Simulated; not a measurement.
Computed with DFT PBE, scalar-relativistic, plane waves, PAW. All cells share a 420 eV cutoff and Γ-centred k meshes spaced at most about 0.3 Å⁻¹ (about 0.25 or finer for metals, 2π included). No spin polarisation.

These are static total energies at zero pressure.

Compare these two cells of NbIn2S3, each relaxed at this level.

A.

```cif
data_structure
_symmetry_space_group_name_H-M 'P4mm'
_symmetry_Int_Tables_number 99
_cell_length_a 3.3706
_cell_length_b 3.3706
_cell_length_c 10.9341
_cell_angle_alpha 90.000
_cell_angle_beta 90.000
_cell_angle_gamma 90.000
_cell_volume 124.22
loop_
_atom_site_label
_atom_site_type_symbol
_atom_site_symmetry_multiplicity
_atom_site_Wyckoff_symbol
_atom_site_fract_x
_atom_site_fract_y
_atom_site_fract_z
_atom_site_occupancy
Nb1 Nb 1 a 0.00000 0.00000 0.56445 1
In1 In 1 b 0.50000 0.50000 0.74729 1
In2 In 1 a 0.00000 0.00000 0.24498 1
S1 S 2 c 0.50000 0.00000 0.98808 1
S2 S 1 b 0.50000 0.50000 0.46711 1
```

B.

```cif
data_structure
_symmetry_space_group_name_H-M 'P-4m2'
_symmetry_Int_Tables_number 115
_cell_length_a 3.5310
_cell_length_b 3.5310
_cell_length_c 10.2849
_cell_angle_alpha 90.000
_cell_angle_beta 90.000
_cell_angle_gamma 90.000
_cell_volume 128.23
loop_
_atom_site_label
_atom_site_type_symbol
_atom_site_symmetry_multiplicity
_atom_site_Wyckoff_symbol
_atom_site_fract_x
_atom_site_fract_y
_atom_site_fract_z
_atom_site_occupancy
Nb1 Nb 1 b 0.50000 0.50000 0.00000 1
In1 In 2 g 0.50000 0.00000 0.73006 1
S1 S 2 g 0.50000 0.00000 0.35991 1
S2 S 1 a 0.00000 0.00000 0.00000 1
```

Task: Which form is favoured at zero pressure, and by what margin per atom?

Result: B is lower, by 165 meV/atom. A has space group P4mm (No. 99), 20.7 Å³/atom and no gap on its mesh; B has space group P-4m2 (No. 115), 21.4 Å³/atom and no gap. Counting S atoms around In and Nb (those within 1.25 times the shortest such distance or 1.15 times the sum of covalent radii; a plus sign parts nearer from farther groups; the shortest distance is added where it is long for a bond; a slash parts the counts of unlike sites), A has Nb 4, In 5 from 3.1 Å/8 from 3.3 Å and B has Nb 4, In 4+2. A holds S–S nets (shortest 2.38 Å); in B the shortest S–S distance is 3.53 Å. In A, Nb is surrounded by 4 S at 2.61 Å, 4 In at 3.11 Å, 4 Nb at 3.37 Å and 1 In at 3.49 Å; In on its first site has 5 S at 3.06–3.13 Å, 4 Nb at 3.11 Å and 4 In at 3.37 Å; S on a site of symmetry 2mm has 4 S at 2.38 Å and 4 In at 3.13–3.28 Å; 2 more sites not described. In B, Nb has 4 S at 2.50 Å and 4 In at 3.29 Å; In has 4 S at 2.66 Å, 2 Nb at 3.29 Å and 2 S at 3.29 Å; S on a site of symmetry 2mm has 4 In at 2.66 Å; 1 more site not described. Both come from invented guesses. The lowest form computed isn't among them: it has space group P-3m1 (No. 164), 23.9 Å³/atom and lies 0.40 eV/atom below the best shown.

Weakly bound directions are ill-defined at this level, which has no dispersion term (P-4m2), and this can change margins and order among such cells. In P4mm, P-4m2 an odd number of electrons in the primitive cell allows no gap without spin; a larger cell or a magnetic state could open one. A magnetic state wasn't ruled out in cells without spin, among them P4mm, P-4m2. Cells relaxed within their symmetry can be saddle points. Some structure types and database cells were kept out of the candidates from the start, so a known form may be missing.
